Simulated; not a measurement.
## Structures of Tl3H2: which is lowest?

Plane-wave DFT with scalar-relativistic PAW potentials, cutoff 420 eV, Γ-centred meshes chosen by cell and gap, Gaussian smearing with energies taken to zero width. Every cell was relaxed (cell and atoms) in a run of its own, within the symmetry of its start. Functional: PBE.

Relaxed structures (starts from databases or built by putting these elements on another compound's sites):
A. Pn-3m, 10 atoms in the computed cell, a = 6.443 Å; sites (symmetry × multiplicity) Tl -42.m × 6, H .-3m × 4; start: built
B. R-3m, 5 atoms in the computed cell, a = 3.558 Å, c = 31.809 Å; sites (symmetry × multiplicity) Tl -3m × 3 + 3m × 6, H 3m × 6; start: built

Task: Rank them by energy. Could pressure change the order?

Result:
```csv
structure,group,E − E(lowest) (meV/atom),V (Å³/atom),gap on mesh (eV)
B,R-3m,0.0,23.25,0.00
A,Pn-3m,193,26.75,0.00
```

B is lowest, 193 meV/atom under A. The lowest is also the densest of these, so pressure wouldn't bring one of the others in at first order. Other structures may lie lower than all of these, and vibrations aren't counted.

Spin-orbit coupling is left out, which matters for the bands of heavy elements. For Tl, Pb and Bi spin-orbit coupling shifts energies too.

Cost: of two timed runs behind this (PBE cell relaxation; inputs of 5 to 10 atoms), the shorter needed 15 s of wall time and the longer 96 s, on one thread of Intel Xeon 6975P-C (Granite Rapids). Launch command: `dft run input.yaml --threads 1 --pin off --max-ram 2560MiB --backend cpu --events-out ev --progress --plain --runs-dir out`. The hosts were shared, and the program was a development build.
